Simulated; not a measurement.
**Two states of RuF3**

```
Ru F
1.0
     0.00000    3.98042    3.98042
     3.98042    0.00000    3.98042
     3.98042    3.98042    0.00000
Ru F
2 6
Direct
  0.00000 0.00000 0.00000
  0.50000 0.50000 0.50000
  0.75000 0.25000 0.25000
  0.25000 0.75000 0.75000
  0.25000 0.75000 0.25000
  0.75000 0.25000 0.75000
  0.25000 0.25000 0.75000
  0.75000 0.75000 0.25000
```

The numbers come from plane-wave PAW DFT: PBE, with U_eff = 2.53 eV on Ru d (all-electron-ortho-atomic projectors), 420 eV, 4×4×4 Γ-centred k points, fermi-dirac occupations (width 0.0414 eV). Nothing was relaxed.

State A: Ru1 up, Ru2 down (collinear spin). State B: Ru1 up, Ru2 up (collinear spin).

**Question.** Which state is lower, and how do they differ?

**Answer.** They are level within 1 meV an atom.

| state | free energy (meV/atom) | largest moment in a small sphere (μB) | net moment (μB/cell) | gap on mesh (eV) | pressure (GPa) | largest force (eV/Å) |
| --- | --- | --- | --- | --- | --- | --- |
| A | 0.7 | 0.59 | 0.00 | 0.69 | 3.3 | 0.05 |
| B | 0.0 | 0.63 | 2.00 | 0.29 | 3.1 | 0.63 |

Origin: a known structure type with other elements, at an estimated volume, so it need not be a known compound. Caveats: the state breaks the symmetry of the cell.

Timing: of two timed runs behind this (inputs of 8 atoms), the shorter took 2 min of wall time and the longer 2.5 min, on one thread (processor not recorded). The program was a development build.
